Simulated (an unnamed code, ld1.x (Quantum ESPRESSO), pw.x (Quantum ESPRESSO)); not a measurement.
From atom to crystal: TM potential for Sb (Z = 51)

- Element: antimony (Sb)
- Generator: ld1.x (Quantum ESPRESSO) 7.5
- Type: norm-conserving Troullier–Martins (Kleinman–Bylander form)
- Functional: PBE
- Relativity: scalar-relativistic
- Frozen core: [Kr] 4d10
- Valence charge: 5
- Reference configuration: 5s2 5p3
- Partial waves: 5s (bound): rc 1.85 bohr; 5p (bound): rc 2.45 bohr
- Local potential: all-electron potential smoothed inside 2.05 bohr (lloc = -1)
- Core correction: a·sin(br)/r model core inside 1.65 bohr

Crystal test: bcc Sb in pw.x 7.5, no spin, 12³ k-points, Fermi–Dirac smearing 0.01 Ry, cutoffs 50/200 Ry. The reference is all-electron LAPW (unnamed code) with the same functional, mesh and smearing; V0 and B0 come from Birch–Murnaghan fits to the pressures at five volumes. Errors are pseudo minus all-electron; Δ is the rms difference of the E(V) curves that follow from these fits, minima aligned, over ±6 % about the mean V0. Mesh and smearing are coarse, so the numbers serve the comparison and aren't converged zero-temperature values; the lattice is a test structure that the element need not adopt.

| V (Å³/atom) | P all-electron (GPa) | P pseudo (GPa) |
| --- | --- | --- |
| 25.918 | 3.42 | -21.35 |
| 26.600 | 1.55 | -21.00 |
| 27.282 | -0.06 | -20.65 |
| 27.964 | -1.47 | -20.29 |
| 28.646 | -2.70 | -19.95 |

All-electron: a0 = 3.792 Å (V0 = 27.25 Å³/atom), B0 = 60.7 GPa.

Pseudopotential: mean pressure error (GPa): -20.80. The pressure does not cross zero within the volumes sampled, so no fit is given. This is a poor potential for the solid. The pseudo pressure rises with volume over the whole range, a mechanical instability.

Question: At the middle volume, how do free energy and pressure move when the wave cutoff is lowered (ecutrho kept at four times it)?

Answer:

```csv
cutoff (Ry),shift of F (meV/atom),shift of P (GPa)
22,+117.5,-1.61
30,+19.1,-0.69
40,+4.7,+0.01
```

The run at the middle volume (72 k-points, 7 iterations) took about 8.4 s on one core of a shared host (Neoverse-V1, 32 threads, 247 GiB, load 11).
